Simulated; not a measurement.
# FeNiGe: a trial structure relaxed, part 2 of 2

Aim: relax a trial structure of FeNiGe and see where it ends.

DFT PBE, scalar-relativistic, plane waves, PAW.

## Step 4: Full relaxation

The end of the coarse run is made exact in the group found at a tolerance of 0.06 Å and reduced to its primitive cell.

Input file input.yaml:

```yaml
crystal:
  lattice:
    - [3.3290219212, 0.0, 0.0]
    - [0.0, 3.3290219212, 0.0]
    - [0.0, 0.0, 4.4497032676]
  atoms:
    - { symbol: Fe, position: [0.5, 0.5, 0.0], spin: 3.19 }
    - { symbol: Ni, position: [0.0, 0.0, 0.0], spin: 0.43 }
    - { symbol: Ge, position: [0.0, 0.0, 0.5] }
basis:
  ecutwfc: 420
kpoints:
  mp_grid: { grid: [14, 14, 10] }
hamiltonian:
  xc: pbe
scf:
  occupations: { method: gaussian, width: 0.1 }
output:
  forces: true
  stress: true
  eigenvalues: true
  populations: true
  write_density: true
  write_potential: true
  elf: true
  volumetric_format: npy
magnetization:
  spin_polarized: true
relax:
  adjacent_minimum: "off"
  f_tol: 0.01
  max_steps: 80
  cell: { stress_tol: 0.05 }
```

On the command line:

```bash
$ dft run input.yaml --threads 1 --pin off --max-ram 2560MiB --backend cpu --events-out ev --progress --plain --runs-dir out
```

Output:

```text
Warning: RAYON_NUM_THREADS=1 ignored (pool sized by the plan → 1); use --threads N
Engine: dft, aarch64-unknown-linux-gnu
Pseudopotentials: kind: paw
Pseudopotential: Fe, paw, valence charge 16, recommended cutoff 420 eV (normal), Fe.paw
Pseudopotential: Ni, paw, valence charge 18, recommended cutoff 420 eV (normal), Ni.paw
Pseudopotential: Ge, paw, valence charge 14, recommended cutoff 420 eV (normal), Ge.paw
Functional definition: PBE
  parameter kappa = 0.804
  parameter beta = 0.06672455060314922
  exchange = pbe_x(kappa = kappa, mu = beta*pi^2/3)
  correlation = pbe_c(beta = beta)
Crystal: 3 atoms, lattice volume = 49.313 Å³
Basis set: ecut = 420 eV, 959 PW (Γ), exchange–correlation on 48×48×60 points (8 copies of the dense FFT grid, shifted against one another)
Bands: 31, of which v1, the nominal top of the filled ones, is band 24 counted from 1 (23 counted from 0)
Symmetry: 16 space group operations
Space group: P4/mmm (ITA 123), of the structure as read, at distance tolerance 3.7e-5 Å
Magnetic group: BNS 123.339 (UNI 999), of the structure as read, at distance tolerance 3.7e-5 Å
k-points: 216 of 1960
Non-local potential: Fe, projectors of the file, l = 0: 3, l = 1: 2, l = 2: 3, l = 3: 1
Non-local potential: Ni, projectors of the file, l = 0: 3, l = 1: 2, l = 2: 3, l = 3: 1
Non-local potential: Ge, projectors of the file, l = 0: 2, l = 1: 2, l = 2: 3, l = 3: 1
PAW form: soft (Blöchl's): semilocal exchange-correlation on the pseudo side does not see the compensation charge
PAW one-centre angular grid: Fe, 590 points (default); XC on 64 Gauss nodes
PAW one-centre angular grid: Ni, 590 points (default); XC on 64 Gauss nodes
PAW one-centre angular grid: Ge, 590 points (default); XC on 64 Gauss nodes
Initial density: superposition of atomic densities (chi_scale 0.1, normalization cell)
Starting moments: Σ|m| = 3.62 μB on 2 of 3 sites
Initial wavefunctions: pseudopotential atomic-orbital guess
Functional: x = pbe(κ = 0.804, μ = 0.2195149727645171), c = pbe(β = 0.06672455060314922)
SCF iter   1: F=—  HF=-14611.887551 eV  |F-HF|=—  |Δ(HF+E_count)|=         —  Δρ=3.97e-2 (↑2.49e-2 ↓3.97e-2)  dr2=1.92e0  dr2_m=2.34e-1  M=3.569 μB ∫|m|=3.729 μB  β_m=0.30  ethr=3.10e-3  ⟨swp⟩=5.2  Hψ=46100  notcnv=0
Mixer restart at iter 1: flushing history
preconditioner: auto → Kerker (q_TF=auto, 2.716 Å⁻¹)  [metal: Δε(μ)=0.003 eV  Ē_g=13.293 eV  σ=0.100 eV  W_gap=0.02  n_scr=18 (ndim 8)  ℏωp=29.9 eV  f_vac=0.000  D(μ)=1.89/eV (n_scr^D=14)]
spin=Collinear: Kerker preconditioning applied to the charge; magnetization (m = ρ↑ − ρ↓) channel mixes plain (no charge-response kernel on spin).
SCF iter   2: F=—  HF=-14612.501699 eV  |F-HF|=—  |Δ(HF+E_count)|=   6.14e-1  Δρ=2.94e-2 (↑2.44e-2 ↓2.94e-2)  dr2=1.89e0  dr2_m=1.23e-1  M=3.542 μB ∫|m|=3.722 μB  β_m=0.65  ethr=3.10e-3  ⟨swp⟩=2.0  Hψ=18593  notcnv=0  defer=471
SCF iter   3: F=—  HF=-14613.648681 eV  |F-HF|=—  |Δ(HF+E_count)|=    1.15e0  Δρ=1.63e-2 (↑1.33e-2 ↓1.63e-2)  dr2=1.01e0  dr2_m=1.67e-2  M=3.450 μB ∫|m|=3.687 μB  β_m=0.82  ethr=3.10e-3  ⟨swp⟩=2.5  Hψ=19429  notcnv=0  defer=611
SCF iter   4: F=—  HF=-14613.933997 eV  |F-HF|=—  |Δ(HF+E_count)|=   2.85e-1  Δρ=2.54e-2 (↑2.25e-2 ↓2.54e-2)  dr2=9.84e-1  dr2_m=3.49e-3  M=3.378 μB ∫|m|=3.646 μB  β_m=0.68  ethr=2.10e-3  ⟨swp⟩=2.3  Hψ=22655  notcnv=0  defer=684
SCF iter   5: F=—  HF=-14613.736751 eV  |F-HF|=—  |Δ(HF+E_count)|=   1.97e-1  Δρ=1.06e-2 (↑7.60e-3 ↓1.06e-2)  dr2=1.09e-1  dr2_m=2.83e-3  M=3.379 μB ∫|m|=3.631 μB  β_m=0.61  ethr=2.05e-3  ⟨swp⟩=2.5  Hψ=20036  notcnv=0  defer=689
SCF iter   6: F=—  HF=-14613.749011 eV  |F-HF|=—  |Δ(HF+E_count)|=         —  Δρ=9.74e-3 (↑4.58e-3 ↓9.74e-3)  dr2=5.86e-2  dr2_m=4.12e-3  M=3.406 μB ∫|m|=3.651 μB  β_m=0.61  ethr=2.27e-4  ⟨swp⟩=2.0  Hψ=20496  notcnv=0  defer=721
Mixer restart at iter 6: flushing history
SCF iter   7: F=—  HF=-14613.770247 eV  |F-HF|=—  |Δ(HF+E_count)|=   2.12e-2  Δρ=5.50e-3 (↑5.50e-3 ↓4.26e-3)  dr2=2.63e-2  dr2_m=3.81e-4  M=3.409 μB ∫|m|=3.655 μB  β_m=0.52  ethr=1.22e-4  ⟨swp⟩=2.1  Hψ=25562  notcnv=0  defer=716
SCF iter   8: F=—  HF=-14613.759206 eV  |F-HF|=—  |Δ(HF+E_count)|=   1.10e-2  Δρ=4.25e-3 (↑1.69e-3 ↓4.25e-3)  dr2=1.23e-2  dr2_m=9.13e-4  M=3.413 μB ∫|m|=3.655 μB  β_m=0.59  ethr=5.49e-5  ⟨swp⟩=2.0  Hψ=27471  notcnv=0  defer=714
SCF iter   9: F=—  HF=-14613.760434 eV  |F-HF|=—  |Δ(HF+E_count)|=   1.23e-3  Δρ=1.53e-3 (↑1.11e-3 ↓1.53e-3)  dr2=2.26e-3  dr2_m=8.76e-5  M=3.416 μB ∫|m|=3.659 μB  β_m=0.50  ethr=2.57e-5  ⟨swp⟩=1.8  Hψ=15859  notcnv=0  defer=713
SCF iter  10: F=—  HF=-14613.760354 eV  |F-HF|=—  |Δ(HF+E_count)|=   7.92e-5  Δρ=4.51e-4 (↑4.26e-4 ↓4.51e-4)  dr2=2.83e-4  dr2_m=3.16e-6  M=3.417 μB ∫|m|=3.659 μB  β_m=0.75  ethr=4.70e-6  ⟨swp⟩=2.0  Hψ=17518  notcnv=0  defer=713
SCF iter  11: F=—  HF=-14613.760420 eV  |F-HF|=—  |Δ(HF+E_count)|=   6.58e-5  Δρ=2.96e-4 (↑2.96e-4 ↓2.96e-4)  dr2=1.46e-4  dr2_m=6.83e-7  M=3.417 μB ∫|m|=3.659 μB  β_m=0.84  ethr=5.90e-7  ⟨swp⟩=1.0  Hψ=13472  notcnv=0  defer=713
SCF iter  12: F=—  HF=-14613.760411 eV  |F-HF|=—  |Δ(HF+E_count)|=   9.56e-6  Δρ=9.58e-5 (↑8.66e-5 ↓9.58e-5)  dr2=1.69e-5  dr2_m=6.70e-8  M=3.417 μB ∫|m|=3.659 μB  β_m=0.73  ethr=3.04e-7  ⟨swp⟩=2.3  Hψ=18905  notcnv=0  defer=713
SCF iter  13: F=—  HF=-14613.760413 eV  |F-HF|=—  |Δ(HF+E_count)|=   2.38e-6  Δρ=4.47e-5 (↑2.11e-5 ↓4.47e-5)  dr2=2.30e-6  dr2_m=1.59e-7  M=3.417 μB ∫|m|=3.659 μB  β_m=0.83  ethr=3.52e-8  ⟨swp⟩=2.0  Hψ=18381  notcnv=0  defer=713
SCF iter  14: F=—  HF=-14613.760413 eV  |F-HF|=—  |Δ(HF+E_count)|=   3.02e-7  Δρ=1.11e-5 (↑9.46e-6 ↓1.11e-5)  dr2=1.87e-7  dr2_m=1.50e-9  M=3.417 μB ∫|m|=3.658 μB  β_m=0.90  ethr=4.80e-9  ⟨swp⟩=2.5  Hψ=18794  notcnv=0  defer=713
SCF iter  15: F=—  HF=-14613.760413 eV  |F-HF|=—  |Δ(HF+E_count)|=   6.36e-8  Δρ=1.66e-5 (↑6.10e-6 ↓1.66e-5)  dr2=1.92e-7  dr2_m=1.60e-8  M=3.417 μB ∫|m|=3.659 μB  β_m=0.90  ethr=3.89e-10  ⟨swp⟩=2.1  Hψ=17315  notcnv=0  defer=713
SCF iter  16: F=—  HF=-14613.760413 eV  |F-HF|=—  |Δ(HF+E_count)|=   1.36e-8  Δρ=5.07e-6 (↑1.92e-6 ↓5.07e-6)  dr2=2.19e-8  dr2_m=1.44e-9  M=3.417 μB ∫|m|=3.659 μB  β_m=0.95  ethr=3.89e-10  ⟨swp⟩=1.8  Hψ=15191  notcnv=0  defer=713
SCF iter  17: F=-14613.760413 eV  HF=-14613.760413 eV  |F-HF|=3.95e-9  |Δ(HF+E_count)|=   1.58e-9  Δρ=2.61e-6 (↑7.97e-7 ↓2.61e-6)  dr2=4.93e-9  dr2_m=5.47e-10  M=3.417 μB ∫|m|=3.659 μB  ethr=4.57e-11  ⟨swp⟩=10.6  Hψ=84368  notcnv=0
SCF 1 converged in 17 iterations: F = -14613.760413 eV  dr2 = 4.93e-9
relax step   1: F+E_penalty+E_count = -14613.76041336 eV  Δ(F+E_penalty+E_count) = +0.000e0 eV  max|allowed force component| = 2.789e-28 eV/Å  Δτ_max = 0.0000 Å  P = +0.630 GPa  Ω = 49.313 Å³  (17 SCF iters, dr2 threshold 1.00e-7 eV, accepted)
[... 17 lines left out ...]
relax step   2: F+E_penalty+E_count = -14613.76108306 eV  Δ(F+E_penalty+E_count) = -6.697e-4 eV  max|allowed force component| = 2.301e-31 eV/Å  Δτ_max = 0.0000 Å  P = +0.250 GPa  Ω = 49.519 Å³  energy of the carried Pulay correction = -6.917e-5 eV  (9 SCF iters, dr2 threshold 3.00e-7 eV, accepted)
[... 13 lines left out ...]
relax step   3: F+E_penalty+E_count = -14613.76121935 eV  Δ(F+E_penalty+E_count) = -1.363e-4 eV  max|allowed force component| = 2.547e-29 eV/Å  Δτ_max = 0.0000 Å  P = -0.015 GPa  Ω = 49.671 Å³  energy of the carried Pulay correction = -1.201e-4 eV  (9 SCF iters, dr2 threshold 3.00e-7 eV, accepted)
[... 9 lines left out ...]
relax step   4: F+E_penalty+E_count = -14613.76122139 eV  Δ(F+E_penalty+E_count) = -2.047e-6 eV  max|allowed force component| = 1.010e-28 eV/Å  Δτ_max = 0.0000 Å  P = -0.009 GPa  Ω = 49.671 Å³  energy of the carried Pulay correction = -1.200e-4 eV  (6 SCF iters, dr2 threshold 1.01e-8 eV, accepted)
[... 15 lines left out ...]
relax step   5: F+E_penalty+E_count = -14613.76133242 eV  Δ(F+E_penalty+E_count) = -1.110e-4 eV  max|allowed force component| = 6.666e-29 eV/Å  Δτ_max = 0.0000 Å  P = -0.011 GPa  Ω = 49.671 Å³  stress off target by 2.66e-2 GPa  SCF on the basis re-selected at this cell (its energy is not comparable with the rows above)  (12 SCF iters)
basis re-selected at this cell: Δ(F+E_penalty+E_count) = -1.110e-4 eV, ΔP = -0.001 GPa vs the last step (what re-selecting the basis moved, of the pressure what is left beyond the Pulay correction that the steps carried, after the strain that the cell walked since its last selection, with what the two solves' SCF thresholds leave and, on support functions, any second-order correction that the steps lacked; it is no measure of the basis error at this ecutwfc). This SCF's stress stands 2.66e-2 GPa from its target on what of the cell is left free (relax.cell.stress_tol is 5.00e-2 GPa) and its largest allowed force component is 6.67e-29 eV/Å (relax.f_tol is 1.00e-2 eV/Å): within both
SCF converged after 12 iterations
Magnetization: 3.4231 μB (25.7116 up, 22.2884 down)
Absolute magnetization: 3.6670 μB (∫|ρ↑−ρ↓|, with the PAW one-centre terms)
Spin contamination: 0.1105 ħ² per cell (⟨S²⟩ above its minimum at these occupations)
Per-site moments (μB) at R_I (Å): [(2.9519191239223135, 0.9744567172163027), (0.4232892616871622, 0.9178792036010247), (-0.004274735226896278, 0.9178792036010247)]
Free energy (F): -14613.761332 eV
Harris-Foulkes:  -14613.761332 eV  (|F-HF|=2.18e-11)
Internal energy: -14613.750463 eV  (E = F + TS)
E sigma→0 (E₀):  -14613.755898 eV
Entropy (-TS):   -0.010869 eV (-3.623 meV/atom)
Fermi energy:    11.982439 eV
--- Per-component energies (eV) ---
  E_band       = -825.693443
  E_kinetic    = 738.772504
  E_local      = -9601.945042  (includes V_loc(G=0)·N_el)
  E_nonlocal   = 1277.793700
  E_hartree    = 4110.919961
  E_xc         = -275.250300
  E_vxc        = -321.580493  (∫ρ·V_xc dr)
  E_paw        = -5018.364164  (= ΣΔE_a)
  E_vpaw       = -1140.575319  (= ΣTr[D̂ρ^β])
  E_aug_tail   = 0.001699  (compensation charges beyond the density's cutoff)
  E_ewald      = -5845.678821
  E_smearing   = -0.010869  (= −TS)
  E_closure    = -0.000000  (closes the sum)
  Σ components = -14613.761332   (vs F -14613.761332, Δ=0.00e0)
--- Forces (eV/Å), atoms counted from 1 ---
  atom   1  Fe    -0.00000000     0.00000000     0.00000000
  atom   2  Ni    -0.00000000     0.00000000     0.00000000
  atom   3  Ge     0.00000000    -0.00000000     0.00000000
  max |Σ_I F_I| component: 1.03e-28 eV/Å
--- Stress (GPa, compression-positive) ---
       -0.002517       0.000000       0.000000
        0.000000      -0.002517       0.000000
        0.000000       0.000000      -0.026624
  P = ⅓ Tr σ = -0.0106 GPa (-0.106 kbar)
--- Band table (eV; the first three rows and the last of 432) ---
  k-point 0 ↑: bands = ["-91.8024", "-76.9728", "-52.3695", "-52.1189", "-52.1189", "-43.0471", "-43.0096", "-43.0096", "-12.7575", "-12.7243", "-12.6569", "-12.6194", "-12.6194", "1.3110", "7.0784", "7.2948", "7.9641", "8.6533", "8.6533", "9.3053", "9.9341", "10.2226", "10.2226", "10.9568", "12.0000", "12.4234", "14.3406", "14.3406", "19.2628", "19.7606", "21.7026"]
[... 3 lines left out ...]
--- Relaxed structure (4 steps of the walk, 4 accepted, 1 SCFs on fresh bases) ---
  F+E_penalty+E_count = -14613.76133242 eV   max|allowed force component| = 6.666e-29 eV/Å   (the final SCF, on the basis selected at the relaxed cell)
  cell:  # Å, volume = 49.6705 Å³
    - [3.3408240131705687, 5.463685703341552e-35, 0.0]
    - [5.463685703341552e-35, 3.3408240131705687, 0.0]
    - [0.0, 0.0, 4.450323411398908]
  atoms:
    - { symbol: Fe, position: [0.5000000000000001, 0.5000000000000001, 0.0] }
    - { symbol: Ni, position: [1.0367045674560063e-34, 7.231885056133208e-36, 0.0] }
    - { symbol: Ge, position: [4.578418535313464e-35, 7.23365058123134e-36, 0.5] }
--- Löwdin populations: 3 sites ---
  site symbol       q [e]    m [muB]
     0     Fe     15.4606     3.1017
     1     Ni     17.6903     0.4094
     2     Ge     14.4620    -0.0450
  spilling = 0.008066 (of n_electrons = 48.000000)
```

It took 4.3 min on 1 thread of Arm Neoverse V1, shared host; peak memory 0.74 GiB.

The steps of the relaxation:

```csv
step,energy from step 1 (eV/cell),largest force component (eV/Å),pressure (GPa),volume (Å³)
1,0.0000,0.0000,0.63,49.31
2,-0.0007,0.0000,0.25,49.52
3,-0.0008,0.0000,-0.01,49.67
4,-0.0008,0.0000,-0.01,49.67
5,-0.0009,0.0000,-0.01,49.67
```

Step 1 is the start. Step 5 repeats the geometry before it on a plane-wave basis chosen anew for that cell, so its energy need not be comparable with the rows above.

|  | before | after | change |
| --- | --- | --- | --- |
| a (Å) | 3.329 | 3.341 | +0.4 % |
| b (Å) | 3.329 | 3.341 | +0.4 % |
| c (Å) | 4.450 | 4.450 | 0.0 % |
| volume (Å³/atom) | 16.44 | 16.56 | +0.7 % |
| shortest distance (Å) | 2.225 | 2.225 | 0.0 % |
| space group (0.01 Å) | P4/mmm | P4/mmm | same |

Forces and stress were held to the start's 16 operations: a distortion of lower symmetry was not tested.

Site by site:

| atom | moment in the atom's sphere (μB) | Löwdin electrons |
| --- | --- | --- |
| Fe1 | 2.95 | 15.46 |
| Ni2 | 0.42 | 17.69 |
| Ge3 | 0.00 | 14.46 |

The Löwdin counts miss 0.39 of the 48 electrons, which the atomic orbitals do not span, so they are no charges.

Density in a lattice plane of the grid's cell (edges 3.34 and 4.45 Å, at 0.000 of the third edge), which holds Ni and Ge.

Values in e/Å³, 12 rows by 10 columns:
```
18.26  8.33  1.50  0.34  0.19  0.16  0.19  0.34  1.50  8.33
 1.74  1.11  0.46  0.23  0.15  0.13  0.15  0.23  0.46  1.11
 0.57  0.50  0.33  0.19  0.12  0.10  0.12  0.19  0.33  0.50
 1.18  0.85  0.44  0.22  0.12  0.10  0.12  0.22  0.44  0.85
14.74  5.56  0.95  0.29  0.14  0.10  0.14  0.29  0.95  5.56
50.66 16.41  1.60  0.34  0.15  0.10  0.15  0.34  1.60 16.41
14.74  5.56  0.95  0.29  0.14  0.10  0.14  0.29  0.95  5.56
 1.18  0.85  0.44  0.22  0.12  0.10  0.12  0.22  0.44  0.85
 0.57  0.50  0.33  0.19  0.12  0.10  0.12  0.19  0.33  0.50
 1.74  1.11  0.46  0.23  0.15  0.13  0.15  0.23  0.46  1.11
18.26  8.33  1.50  0.34  0.19  0.16  0.19  0.34  1.50  8.33
60.59 23.92  3.01  0.43  0.22  0.18  0.22  0.43  3.01 23.92
```
Columns run along the first of these edges and rows up along the second, over one cell in 10 and 12 even steps from the bottom left corner. Atoms in the plane (fractional): Ni at (0.00, 0.00), Ge at (0.00, 0.50).

ELF in the same plane.

Ten even steps from ' ' (0.02) to '@' (0.72):
```
%%##++==::::::--======--::::::==++##
++++==--::::--------------::::--==++
----::::::::--------------::::::::--
------------------------------------
++++++****++==--::::::--==++****++++
##****####**++==::::::==++**####****
==++++++****++==::::::==++****++++++
....::==++++++==--::--==++++++==::..
      ::========--::--========::    
::    ::========--::--========::    
      ::========--::--========::    
....::==++++++==--::--==++++++==::..
==++++++****++==::::::==++****++++++
##****####**++==::::::==++**####****
++++++****++==--::::::--==++****++++
------------------------------------
----::::::::--------------::::::::--
++++==--::::--------------::::--==++
%%##++==::::::--======--::::::==++##
@@%%**==--::::--======--::::--==**%%
```
Columns run along the first of these edges and rows up along the second, over one cell in 18 and 20 even steps from the bottom left corner. Atoms in the plane (fractional): Ni at (0.00, 0.00), Ge at (0.00, 0.50).

Both are smooth fields of the valence electrons: close to the nuclei they are not physical.

Spin density (up less down) in a lattice plane of the grid's cell (edges 3.34 and 4.45 Å, at 0.000 of the third edge), which holds Ni and Ge.

Values in e/Å³, 12 rows by 10 columns:
```
 0.30  0.23  0.05 -0.01 -0.01 -0.01 -0.01 -0.01  0.05  0.23
 0.01  0.02  0.00 -0.01 -0.01 -0.01 -0.01 -0.01  0.00  0.02
 0.00  0.00 -0.01 -0.01  0.00  0.00  0.00 -0.01 -0.01  0.00
 0.00  0.00  0.00  0.00  0.00  0.00  0.00  0.00  0.00  0.00
 0.00  0.00  0.00  0.00  0.00  0.00  0.00  0.00  0.00  0.00
-0.03 -0.01  0.00  0.00  0.00  0.00  0.00  0.00  0.00 -0.01
 0.00  0.00  0.00  0.00  0.00  0.00  0.00  0.00  0.00  0.00
 0.00  0.00  0.00  0.00  0.00  0.00  0.00  0.00  0.00  0.00
 0.00  0.00 -0.01 -0.01  0.00  0.00  0.00 -0.01 -0.01  0.00
 0.01  0.02  0.00 -0.01 -0.01 -0.01 -0.01 -0.01  0.00  0.02
 0.30  0.23  0.05 -0.01 -0.01 -0.01 -0.01 -0.01  0.05  0.23
 1.88  0.81  0.10 -0.01 -0.01 -0.01 -0.01 -0.01  0.10  0.81
```
Columns run along the first of these edges and rows up along the second, over one cell in 10 and 12 even steps from the bottom left corner. Atoms in the plane (fractional): Ni at (0.00, 0.00), Ge at (0.00, 0.50).

Outside the cores ELF peaks at 0.54 on the Ge–Ni line, 0.9 Å from Ge; 0.52 beside Ge, off the lines to its neighbours, 1.2 Å from Ge.

## Step 5: Variant: mp_grid.grid [11, 11, 8], hubbard.sites [{species: Fe, l: d, u_eff: 1.0}], hubbard.double_counting fll, chi_scale 0.3

Input file input.yaml:

```yaml
crystal:
  lattice:
    - [3.3408240132, 0.0, 0.0]
    - [0.0, 3.3408240132, 0.0]
    - [0.0, 0.0, 4.4503234114]
  atoms:
    - { symbol: Fe, position: [0.5, 0.5, 0.0], spin: 3.19 }
    - { symbol: Ni, position: [0.0, 0.0, 0.0], spin: 0.43 }
    - { symbol: Ge, position: [0.0, 0.0, 0.5] }
basis:
  ecutwfc: 420
kpoints:
  mp_grid: { grid: [11, 11, 8] }
hamiltonian:
  xc: pbe
  hubbard: { sites: [{ species: Fe, l: d, u_eff: 1.0 }], double_counting: fll }
scf:
  occupations: { method: gaussian, width: 0.1 }
  initial_density: { chi_scale: 0.3 }
output:
  forces: true
  eigenvalues: true
  stress: true
magnetization:
  spin_polarized: true
```

On the command line:

```bash
$ dft run input.yaml --threads 1 --pin off --max-ram 2560MiB --backend cpu --events-out ev --progress --plain --runs-dir out
```

Output, shortened:

```text
Warning: RAYON_NUM_THREADS=1 ignored (pool sized by the plan → 1); use --threads N
Fe: projections on atomic orbitals take those of the free atom [Ne] 3s2 3p6 3d6 4s2, of charge +0.00 (hamiltonian.pseudopotentials.projection_atoms); the dataset's partial waves leave at most 1.1e-6 of an orbital's norm unspanned inside its sphere
Ni: projections on atomic orbitals take those of the free atom [Ne] 3s2 3p6 3d8 4s2, of charge +0.00 (hamiltonian.pseudopotentials.projection_atoms); the dataset's partial waves leave at most 1.6e-6 of an orbital's norm unspanned inside its sphere
Ge: projections on atomic orbitals take those of the free atom [Ar] 3d10 4s2 4p2, of charge +0.00 (hamiltonian.pseudopotentials.projection_atoms); the dataset's partial waves leave at most 1.2e-6 of an orbital's norm unspanned inside its sphere
[...]
Pseudopotentials: kind: paw
[...]
Magnetization: 3.3705 μB (25.6852 up, 22.3148 down)
Absolute magnetization: 3.6465 μB (∫|ρ↑−ρ↓|, with the PAW one-centre terms)
Spin contamination: 0.1143 ħ² per cell (⟨S²⟩ above its minimum at these occupations)
Per-site moments (μB) at R_I (Å): [(2.9507932484061254, 0.9744567172248877), (0.38478861481330634, 0.9178792036012501), (-0.011847119371899249, 0.9178792036012501)]
Free energy (F): -14613.310536 eV
[...]
E sigma→0 (E₀):  -14613.305709 eV
Entropy (-TS):   -0.009654 eV (-3.218 meV/atom)
Fermi energy:    11.934403 eV
[...]
--- Forces (eV/Å), atoms counted from 1 ---
  atom   1  Fe     0.00000000    -0.00000000     0.00000000
  atom   2  Ni    -0.00000000    -0.00000000     0.00000000
  atom   3  Ge     0.00000000     0.00000000     0.00000000
[...]
--- Stress (GPa, compression-positive) ---
        1.338191       0.000000       0.000000
        0.000000       1.338191       0.000000
        0.000000       0.000000      -0.310157
  P = ⅓ Tr σ = 0.7887 GPa (7.887 kbar)
--- Band table (eV; the first three rows and the last of 210) ---
[...]
Occupation matrices written to <dir>
```

It took 42 s on 1 thread of Arm Neoverse V1, shared host; peak memory 0.63 GiB.

| run | ending | energy change | pressure (GPa) | gap (eV) | abs. moment (μB) | force (eV/Å) | cycles | time |
| --- | --- | --- | --- | --- | --- | --- | --- | --- |
| step 4 | converged | 0 | 0.0 | 0.00 | 3.67 | 0.00 | - | 4.3 min |
| variant | converged | +150.3 meV/atom (U changed: no physical gain or loss) | 0.8 | 0.00 | 3.65 | 0.00 | 20 | 42 s |

Changing the k-point mesh, Hubbard U and start moves the energy by +150.3 meV/atom, and the pressure goes from 0.0 to 0.8 GPa. The U term adds an energy of its own, so the shift says nothing about which run is better.

## Step 6: Results

What follows sums up all 2 parts. Changes of volume or cell count from the first structure of part 1.

```
                              quantity                                                                      value
symmetry at the end (tolerance 0.05 Å)                                               space group P4/mmm (No. 123)
                     conventional cell  a = 3.341 Å, b = 3.341 Å, c = 4.450 Å, α = 90.00°, β = 90.00°, γ = 90.00°
                                volume                                                              16.56 Å³/atom
              energy over the elements                                                              +0.48 eV/atom
                       gap on the mesh                                                               none (metal)
                          total moment                                                               3.42 μB/cell
```

What this shows: The symmetry goes from space group Cmmm (No. 65) to space group P4/mmm (No. 123), and the volume per atom grows by 27.4 % from the first guess. With a positive formation energy it can't be a ground state. No finished test with a distortion of lower symmetry is shown, so the end may be a saddle point. Other magnetic orders were not searched.
